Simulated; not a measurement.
**Formation energy of LaTe2 in the fluorite structure**

Level of theory: DFT, PBEsol, scalar-relativistic, no spin polarisation; plane waves to 420 eV with PAW datasets, 8×8×8 k-mesh, Gaussian smearing of 0.05 eV. The datasets are the program's generated set soft_2.

This is a trial structure; measured cells of the compound in the Crystallography Open Database are in space groups Pc, P4/nmm.

It takes space group Fm-3m (No. 225, cubic). Conventional cell: a = 7.537 Å, b = 7.537 Å, c = 7.537 Å, α = 90.00°, β = 90.00°, γ = 90.00°. La (site symmetry m-3m) is surrounded by 8 Te at 3.26 Å. Around Te (site symmetry -43m) lie 4 La at 3.26 Å. (Neighbours are counted to 15 % beyond the shortest distance.)

The elements were computed in their standard states with the same datasets, cutoff and functional. Total energies depend on the potentials used, so only differences within one code and one set of settings carry meaning.

Energy of the relaxed cell (3 atoms, smearing extrapolated to zero): -19967.586 eV. Elements, in eV/atom: La -6161.275, Te -6901.513.

Question: What is the formation energy?

Answer: [-19967.586 − (1 × -6161.275 + 2 × -6901.513)] / 3 = -1.10 eV/atom, or -106 kJ per mole of atoms.

The value is for 0 K, without zero-point energy. A negative value shows stability against the elements alone, not against other compounds or structures.

With 43 valence electrons in the calculation's cell and no magnetic order, the bands, two electrons each, can't all be full or empty: band theory demands a metal. (Only strong correlation, outside this picture, could make a Mott insulator of it.) A formal count (La³⁺, Te²⁻) falls 1 electron a formula unit short of closing the anions' shells, so the anion bands keep holes, which fits the metal found.

Spin–orbit coupling, which matters for such heavy elements, is left out. Spin polarisation wasn't tried.

Cost: a run of the PBEsol single point behind this (3 atoms in its input) needed 8.4 s of wall time on 4 threads (processor not recorded). The program was a development build.
